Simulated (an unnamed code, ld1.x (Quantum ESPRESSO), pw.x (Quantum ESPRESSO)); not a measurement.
# From atom to crystal: TM potential for Sc (Z = 21)

```
Element                 : scandium
Generator               : ld1.x (Quantum ESPRESSO) 7.5
Type                    : norm-conserving Troullier–Martins (Kleinman–Bylander form)
Functional              : PBE
Relativity              : scalar-relativistic
Frozen core             : [Ar]
Valence charge          : 3
Reference configuration : 3d1 4s2 4p0
Partial waves           : 4s (bound): rc 2.80 bohr; 4p (bound, empty): rc 2.80 bohr; 3d (bound): rc 2.60 bohr
Local potential         : the d channel
Core correction         : a·sin(br)/r model core inside 2.00 bohr
```

Atomic tests: cutoffs needed: 30 Ry and 40 Ry (the cutoffs (Ry, on a coarse ladder) from which the occupation-weighted sum of valence levels, in a spherical-Bessel basis at the reference potential, stays within 10 and 1 mRy of its value at 400 Ry); ghost test: ghost states, extra bound levels that the all-electron valence spectrum of the same l lacks: s at -57.2 eV, p at -7.5 eV; a true bound ghost makes a file unfit for plane-wave use (spherical-Bessel basis up to 400 Ry, 20 bohr box); configuration tests: 1 of 7 tests not solved or not reliable.

Crystal test: bcc Sc in pw.x 7.5, no spin, 13³ k-points, Fermi–Dirac smearing 0.01 Ry, cutoffs 50/200 Ry. The reference is all-electron LAPW (unnamed code) with the same functional, mesh and smearing; V0 and B0 come from Birch–Murnaghan fits to the pressures at five volumes. Errors are pseudo minus all-electron; Δ is the rms difference of the E(V) curves that follow from these fits, minima aligned, over ±6 % about the mean V0. Mesh and smearing are coarse, so the numbers serve the comparison and aren't converged zero-temperature values; the lattice is a test structure that the element need not adopt.

```csv
V (Å³/atom),P all-electron (GPa),P pseudo (GPa)
23.762,2.92,24.50
24.388,1.38,22.56
25.013,0.01,20.80
25.638,-1.23,19.20
26.264,-2.35,17.74
```

All-electron: a0 = 3.685 Å (V0 = 25.02 Å³/atom), B0 = 52.2 GPa.

Pseudopotential: mean pressure error (GPa): +20.82. The pressure does not cross zero within the volumes sampled, so no fit is given. This is a poor potential for the solid. Note: ghost states, extra bound levels that the all-electron valence spectrum of the same l lacks: s at -57.2 eV, p at -7.5 eV. A true bound ghost makes a file unfit for plane-wave use. Atomic configuration tests: 1 of 7 tests not solved or not reliable.

Problem. At the middle volume, how do free energy and pressure move when the wave cutoff is lowered (ecutrho kept at four times it)?

Solution.

```json
{"cutoff (Ry)": "22", "shift of F (meV/atom)": "+565.1", "shift of P (GPa)": "-20.01"}
{"cutoff (Ry)": "30", "shift of F (meV/atom)": "+179.5", "shift of P (GPa)": "+0.86"}
{"cutoff (Ry)": "40", "shift of F (meV/atom)": "+81.6", "shift of P (GPa)": "-1.06"}
```

The run at the middle volume (84 k-points, 8 iterations) took about 9.1 s on one core of a shared host (Neoverse-V1, 32 threads, 247 GiB, load 10).
